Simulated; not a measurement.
# TiO (F-43m): notebook, part 3 of 3

The steps go on from the part before.

### 4 Band structure, HSEsol

input reads:

```
crystal:
  lattice:
    - [0.0, 2.46929163, 2.46929163]
    - [2.46929163, 0.0, 2.46929163]
    - [2.46929163, 2.46929163, 0.0]
  atoms:
    - { symbol: Ti, position: [0.0, 0.0, 0.0] }
    - { symbol: O, position: [0.25, 0.25, 0.25] }
hamiltonian:
  xc:
    exchange: hjs_pbesol
    correlation: pbesol
    exx: { coeff: 0.25, omega: 0.207 }
  pseudopotentials: { kind: paw }
kpoints:
  mp_grid: { grid: [5, 5, 5] }
  band_path:
    path:
      - [[0.0, 0.0, 0.0], [0.5, 0.0, 0.5], [0.5, 0.25, 0.75], [0.375, 0.375, 0.75], [0.0, 0.0, 0.0], [0.5, 0.5, 0.5], [0.625, 0.25, 0.625], [0.5, 0.25, 0.75], [0.5, 0.5, 0.5], [0.375, 0.375, 0.75]]
      - [[0.625, 0.25, 0.625], [0.5, 0.0, 0.5]]
    npoints: 4
scf:
  occupations: { method: fermi_dirac, width: 0.05 }
  n_extra_bands: 6
output:
  forces: true
  stress: true
  eigenvalues: true
  fatbands: false
```

Potentials or basis: built-in PAW.

Log:

```text
Warning: output.stress: scf.convergence.dr2_threshold = 1e-7 eV (the SCF's general default) is looser than the 2e-10 eV advised for a printed stress (1e-10 eV for each atom of the cell: 2). What an SCF threshold leaves in a stress goes as its square root, and in the free energy as the threshold itself, and one threshold admits the most on a small cell: of the crystals measured, under no hybrid functional and no lock of the moments, on runs that ended without the residual-converged pass, on stresses that held no estimate of that error, the worst erred by over 100 MPa in a component at 1e-7 eV an atom and by under 5 at 1e-10. Set scf.convergence.dr2_threshold to 2e-10 eV or tighter. The threshold is an SCF's pass mark: one that does not reach it within its budget of iterations ends unconverged, or closes short of it on a stop that the run arms, and scf.convergence.dr2_threshold's page says what that costs each kind of run
Warning: output.stress: scf.exx.energy_threshold = 1e-6 eV is looser than the 2e-8 eV advised for a stress under a hybrid functional (1e-8 eV for each atom of the cell: 2). Every SCF of the exchange loop can meet its threshold on dr2 while the loop round them stops early: no threshold on dr2 bounds what that leaves in the stress. Set scf.exx.energy_threshold to 2e-8 eV or tighter. The threshold is the loop's pass mark: a loop that does not reach it within its budget of cycles ends unconverged, and scf.exx.energy_threshold's page has the law
scf.n_extra_bands = 6 over 9 filled bands (N_el = 18.0): the run solves 15 bands
GPUs: using 1 of 1 available (devices: 1).
Engine: dft, x86_64-unknown-linux-gnu
Pseudopotentials: kind: paw
Pseudopotential: Ti, paw, valence charge 12, recommended cutoff 420 eV (normal), Ti.paw
Pseudopotential: O, paw, valence charge 6, recommended cutoff 420 eV (normal), O.paw
Functional definition: unnamed
  parameter a_1 = 0.25
  parameter omega_1 = 0.207/angstrom
  exchange = pbe_x(mu = 0.12345679012345678) + (-a_1)*hjs_pbesol_x_sr(omega_1) + a_1*exact_x_sr(omega_1)
  correlation = pbe_c(beta = 0.046)
device memory: the entry about to start is reckoned to put 0.4 GiB on a device that reports 47.9 GiB free (of which the cap on the GPU budget leaves the run 18.0 GiB)
GPU FFT provider: cuFFT
GPU libraries: cuBLAS 13.8.2, cuFFT 12.4.0, cuSOLVER 12.3.4
Crystal: 2 atoms, lattice volume = 30.113 Å³
Basis set: ecut = 420 eV, 609 PW (Γ), exchange–correlation on 48×48×48 points (8 copies of the dense FFT grid, shifted against one another)
Bands: 15, of which v1, the nominal top of the filled ones, is band 9 counted from 1 (8 counted from 0)
Symmetry: 24 space group operations
Space group: F-43m (ITA 216), of the structure as read, at distance tolerance 3.1e-5 Å
k-points: 10 of 125 (time reversal used)
Non-local potential: Ti, projectors of the file, l = 0: 3, l = 1: 2, l = 2: 3, l = 3: 1
Non-local potential: O, projectors of the file, l = 0: 2, l = 1: 2, l = 2: 1
PAW form: soft (Blöchl's): semilocal exchange-correlation on the pseudo side does not see the compensation charge
PAW frozen core: Ti, regenerated for the run's functional, and the local potential with it (the file was generated under x = pbe(κ = 0.804, μ = 0.2195149727645171), c = pbe(β = 0.06672455060314922))
PAW frozen core: O, regenerated for the run's functional, and the local potential with it (the file was generated under x = pbe(κ = 0.804, μ = 0.2195149727645171), c = pbe(β = 0.06672455060314922))
PAW one-centre angular grid: Ti, 590 points (default); XC on 64 Gauss nodes
PAW one-centre angular grid: O, 110 points (default); XC on 64 Gauss nodes
Initial density: superposition of atomic densities (neutral atoms: chi_scale 0, normalization atom), corrected by the library's trained network
Initial wavefunctions: pseudopotential atomic-orbital guess
GPU buffer pool allocated for 13824 grid points (all kernels)
GPU transforms: local potential and band sums: pruned to the plane-wave sphere, on 24×24×24
Functional: x = pbesol(κ = 0.804, μ = 0.12345679012345678), c = pbesol(β = 0.046), warm-up for x = hjs_pbesol + 0.25 (exact − hjs_pbesol) at short range (ω = 0.207 Å⁻¹), c = pbesol(β = 0.046)
[... 61 lines left out ...]
SCF iter   6: F=—  HF=-3044.571287 eV  |F-HF|=—  |Δ(HF+E_count)|=   1.59e-6  Δρ=1.78e-6  dr2=1.91e-6  ethr=1.04e-11  ⟨swp⟩=5.0  Hψ=633  notcnv=0
Mixer restart at iter 6: flushing history
SCF iter   7: F=—  HF=-3044.571291 eV  |F-HF|=—  |Δ(HF+E_count)|=   4.41e-6  Δρ=8.60e-5  dr2=3.55e-6  ethr=2.08e-12  ⟨swp⟩=5.0  Hψ=529  notcnv=0
SCF iter   8: F=—  HF=-3044.571293 eV  |F-HF|=—  |Δ(HF+E_count)|=   2.17e-6  Δρ=1.39e-4  dr2=6.14e-6  ethr=2.08e-12  ⟨swp⟩=5.5  Hψ=673  notcnv=0
SCF iter   9: F=—  HF=-3044.571292 eV  |F-HF|=—  |Δ(HF+E_count)|=   1.36e-6  Δρ=5.56e-5  dr2=1.32e-6  ethr=2.08e-12  ⟨swp⟩=5.2  Hψ=649  notcnv=0
SCF iter  10: F=—  HF=-3044.571292 eV  |F-HF|=—  |Δ(HF+E_count)|=   2.61e-7  Δρ=2.15e-5  dr2=2.28e-7  ethr=2.08e-12  ⟨swp⟩=5.1  Hψ=547  notcnv=0
SCF iter  11: F=-3044.571292 eV  HF=-3044.571292 eV  |F-HF|=1.73e-9  |Δ(HF+E_count)|=   5.25e-8  Δρ=2.97e-6  dr2=3.79e-9  ethr=2.08e-12  ⟨swp⟩=4.8  Hψ=575  notcnv=0
SCF 4 converged in 11 iterations: F = -3044.571292 eV  dr2 = 3.79e-9
  Residual-converged pass: ⟨swp⟩=1.6  Hψ=157  notcnv=0  max |occ|·‖R‖ = 2.0e-6 eV (tolerance 2.4e-6 eV)  dr2=3.79e-9  dr2_onsite=3.76e-10  max |Δocc| = 7.1e-14
hybrid outer 3: dexx = +1.429e-4 eV, tail = 1.24e-5 eV, Δε = 2.07e-2 eV (about 7.98e-4 eV left of the loop's levels)
GPU FFT provider: cuFFT
GPU libraries: cuBLAS 13.8.2, cuFFT 12.4.0, cuSOLVER 12.3.4
GPU buffer pool allocated for 13824 grid points (all kernels)
GPU transforms: local potential and band sums: pruned to the plane-wave sphere, on 24×24×24
Exchange kernel: α = 0.2500, screened, ω = 0.2070 Å⁻¹, Wigner–Seitz truncation, v(0) = 1045.0143 eV·Å³, q-mesh 5×5×5, nearest image of the exchange supercell L = 17.46 Å, pair-density grid 15×15×15, without the augmentation charges, whose exchange is taken in its separable form by FFT convolution over the k-point mesh (sized by the pseudopotential files, 20×20×20 at the most), smooth part of the exact exchange by density-matrix convolution in up to 1.22 GiB of GPU memory as planned if the GPU has room (build and FFT work areas not counted)
Frozen-core exchange: fock
SCF iter   1: F=—  HF=-3044.571294 eV  |F-HF|=—  |Δ(HF+E_count)|=         —  Δρ=1.42e-5  dr2=7.27e-8  ethr=4.60e-9  ⟨swp⟩=3.0  Hψ=334  notcnv=0
preconditioner: auto → none  [insulator: Δε(μ)=0.253 eV  Ē_g=8.950 eV  σ=0.050 eV  W_gap=0.53  n_scr=8 (ndim 8)  ℏωp=19.1 eV  f_vac=0.001  D(μ)=2.57/eV (n_scr^D=26)]
SCF iter   2: F=—  HF=-3044.571294 eV  |F-HF|=—  |Δ(HF+E_count)|=   1.74e-8  Δρ=1.28e-5  dr2=4.70e-8  ethr=3.00e-10  ⟨swp⟩=3.3  Hψ=292  notcnv=0
SCF iter   3: F=-3044.571294 eV  HF=-3044.571294 eV  |F-HF|=4.88e-9  |Δ(HF+E_count)|=   1.01e-8  Δρ=5.84e-6  dr2=1.12e-8  ethr=2.50e-10  ⟨swp⟩=2.5  Hψ=253  notcnv=0
SCF 5 converged in 3 iterations: F = -3044.571294 eV  dr2 = 1.12e-8
  Residual-converged pass: ⟨swp⟩=3.0  Hψ=302  notcnv=0  max |occ|·‖R‖ = 2.0e-6 eV (tolerance 2.4e-6 eV)  dr2=1.18e-8  dr2_onsite=1.15e-9  max |Δocc| = 6.4e-11
hybrid outer 4: dexx = +2.846e-8 eV, tail = 2.69e-8 eV, Δε = 2.95e-4 eV (about 2.01e-4 eV left of the loop's levels), ΔF = 2.31e-17 eV/Å (tail 1.88e-3)
device memory: the entry about to start is reckoned to put 0.3 GiB on a device that reports 47.3 GiB free (of which the cap on the GPU budget leaves the run 18.0 GiB)
NSCF: frozen V_eff on 42 k-points, pencils in batches of 32, up to order 68
hybrid SCF converged: 4 outer / 28 inner (+7 warm-up), last move |dexx| = 2.85e-8 eV, tail = 2.69e-8 eV
Stability not checked: this state was not tested for a lower state beside it, because the functional holds exact exchange (a hybrid, or Hartree-Fock), whose exchange loop this test does not read (fock_operator; see scf.lower_state_search)
Free energy (F): -3044.571294 eV
Frozen-core exchange: fock
Harris-Foulkes:  -3044.571294 eV  (|F-HF|=4.88e-9)
Internal energy: -3044.551785 eV  (E = F + TS)
E sigma→0 (E₀):  -3044.561540 eV
Entropy (-TS):   -0.019509 eV (-9.755 meV/atom)
Fermi energy:    10.282567 eV
--- Per-component energies (eV) ---
  E_band       = -263.047892
  E_kinetic    = 439.650101
  E_local      = -1331.344722  (includes V_loc(G=0)·N_el)
  E_nonlocal   = 53.435817
  E_hartree    = 513.606160
  E_xc         = -135.053689
  E_vxc        = -169.429517  (∫ρ·V_xc dr)
  E_exx        = -57.826510  (= α·E_x^exact, valence–valence)
  E_paw        = -1155.458975  (= ΣΔE_a)
  E_vpaw       = -166.922561  (= ΣTr[D̂ρ^β])
  E_aug_tail   = 0.002472  (compensation charges beyond the density's cutoff)
  E_ewald      = -1371.498939
  E_core_change = -0.063501  (= ΣΔE_core)
  E_smearing   = -0.019509  (= −TS)
  E_closure    = 0.000001  (closes the sum)
  Σ components = -3044.571294   (vs F -3044.571294, Δ=0.00e0)
--- Forces (eV/Å), atoms counted from 1 ---
  atom   1  Ti    -0.00000000     0.00000000     0.00000000
  atom   2  O      0.00000000    -0.00000000     0.00000000
  max |Σ_I F_I| component: 1.16e-16 eV/Å
--- Stress (GPa, compression-positive) ---
      -29.438242      -0.000000      -0.000000
       -0.000000     -29.438242      -0.000000
       -0.000000      -0.000000     -29.438242
  P = ⅓ Tr σ = -29.4382 GPa (-294.382 kbar)
--- Band table (eV; the first three rows and the last of 10) ---
  k-point 0: bands = ["-53.2768", "-27.8715", "-27.8715", "-27.8715", "-12.6251", "2.8203", "2.8203", "2.8203", "8.5330", "11.0172", "11.0172", "12.8980", "12.8980", "12.8980", "23.1071"]
  k-point 1: bands = ["-53.2710", "-27.9337", "-27.8782", "-27.8782", "-12.4846", "2.3820", "2.9377", "2.9377", "9.9185", "10.8296", "10.8296", "12.3836", "12.8877", "12.8877", "19.9009"]
  k-point 2: bands = ["-53.2618", "-28.0318", "-27.8891", "-27.8891", "-12.2693", "2.1443", "3.1025", "3.1025", "10.0369", "11.0394", "11.0394", "12.3415", "12.3415", "13.7802", "16.8828"]
  k-point 9: bands = ["-53.2561", "-28.0137", "-27.9549", "-27.9157", "-12.1430", "2.3622", "2.9799", "3.3970", "8.6611", "10.3375", "11.4820", "11.8392", "12.5308", "16.1998", "18.5275"]
```

Run time: 42 s. Hardware: 1 × NVIDIA H100 80GB HBM3 with 2 threads of AMD EPYC 7R13 (Zen 3), shared host; peak memory 1.6 GiB.

Results:

| Property | Result |
| --- | --- |
| Free energy | -3044.5713 eV |
| Pressure | -29.4 GPa |
| Band gap on the k mesh | none (metal or under the smearing width) |

Levels at the corners of the path, in eV from the Fermi level:
| point | band 7 | band 8 | band 9 | band 10 | band 11 | band 12 |
| --- | --- | --- | --- | --- | --- | --- |
| Γ | -7.46 | -7.46 | -1.75 | 0.73 | 0.73 | 2.62 |
| X | -6.79 | -6.79 | -1.90 | 0.69 | 1.41 | 1.41 |
| W | -7.34 | -6.81 | -1.96 | -0.05 | 1.33 | 1.37 |
| K | -7.13 | -6.89 | -1.87 | 0.50 | 0.79 | 1.75 |
| Γ | -7.46 | -7.46 | -1.75 | 0.73 | 0.73 | 2.62 |
| L | -7.16 | -7.16 | -0.45 | 0.93 | 0.93 | 1.83 |
| U | -7.13 | -6.89 | -1.87 | 0.50 | 0.79 | 1.75 |
| W | -7.34 | -6.81 | -1.96 | -0.05 | 1.33 | 1.37 |
| L | -7.16 | -7.16 | -0.45 | 0.93 | 0.93 | 1.83 |
| K | -7.13 | -6.89 | -1.87 | 0.50 | 0.79 | 1.75 |
| U | -7.13 | -6.89 | -1.87 | 0.50 | 0.79 | 1.75 |
| X | -6.79 | -6.79 | -1.90 | 0.69 | 1.41 | 1.41 |

Caveat: the k mesh is coarse (spacing up to 0.44 Å⁻¹), so the values aren't converged, least of all with exact exchange; the pressure on the cell as given is tens of GPa; the pressure holds a Pulay correction of +0.3 GPa for the finite cutoff; the PAW data sets come from PBE, with cores solved anew for the run's functional, which leaves a small shift of forces and pressure; the thresholds are loose for stress.

### 5 Summary

| level | gap on the mesh (eV) | pressure (GPa) |
| --- | --- | --- |
| HSE06 | - | -26.2 |
| HSE03 | none | -26.1 |
| HSEsol | none | -29.4 |

Alike in all rows: task band structure; potentials or basis built-in PAW; no spin polarisation; cell as given; k mesh 5 × 5 × 5; cutoff (eV) 420; smearing fermi-dirac 0.05 eV; the mesh is coarse, so values aren't converged.

Caveats: all runs use coarse meshes; the PAW data sets come from PBE, with cores solved anew for the run's functional, which leaves a small shift of forces and pressure; the thresholds are loose for stress; so large a pressure means that the cell lies far from this level's equilibrium, or that cutoff or potentials fall short (some runs); the pressure on the cell as given is tens of GPa (some runs).

Absolute energies hang on the potentials; compare differences alone.
